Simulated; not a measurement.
**Structures of Sn₃As: which is lowest?**

Plane-wave DFT with scalar-relativistic PAW potentials, cutoff 420 eV, Γ-centred meshes chosen by cell and gap, Gaussian smearing with energies taken to zero width. Every cell was relaxed (cell and atoms) in a run of its own, within the symmetry of its start. Functional: PBE.

Relaxed structures (starts from databases or built by putting these elements on another compound's sites):
A. Pm-3m, 4 atoms in the computed cell, a = 4.695 Å; sites (symmetry × multiplicity) Sn 4/mm.m × 3, As m-3m × 1; start: built
B. Pm-3n, 8 atoms in the computed cell, a = 5.960 Å; sites (symmetry × multiplicity) Sn -4m.2 × 6, As m-3. × 2; start: built
C. R-3c, 8 atoms in the computed cell, a = 7.047 Å, c = 15.332 Å; sites (symmetry × multiplicity) Sn .2 × 18, As -3. × 6; start: built
D. R-3m, 8 atoms in the computed cell, a = 8.610 Å, c = 10.330 Å; sites (symmetry × multiplicity) Sn .m × 18, As 3m × 6; start: built

Problem. Rank them by energy. Could pressure change the order?

Solution.
```tsv
structure	group	E − E(lowest) (meV/atom)	V (Å³/atom)	gap on mesh (eV)
D	R-3m	0.0	27.63	0.00
C	R-3c	65	27.47	0.00
A	Pm-3m	135	25.87	0.00
B	Pm-3n	204	26.47	0.00
```

D is lowest, 65 meV/atom under C. A is denser by 1.77 Å³/atom, so pressure favours it: ΔE/ΔV, with ΔE in eV and 1 eV/Å³ = 160.2 GPa, gives about 12 GPa for equal enthalpy if both cells were rigid, a rough figure since the two compress differently. Other structures may lie lower than all of these, and vibrations aren't counted.

Cost: 4 timed runs behind this (PBE cell relaxation; inputs of 4 to 8 atoms) needed 94 s to 6.8 min of wall time each, on one thread of Arm Neoverse V1 (where recorded). Launch command: `dft run input.yaml --threads 1 --pin off --max-ram 2560MiB --backend cpu --events-out ev --progress --plain --runs-dir out`. Some hosts were shared, and the program was a development build.
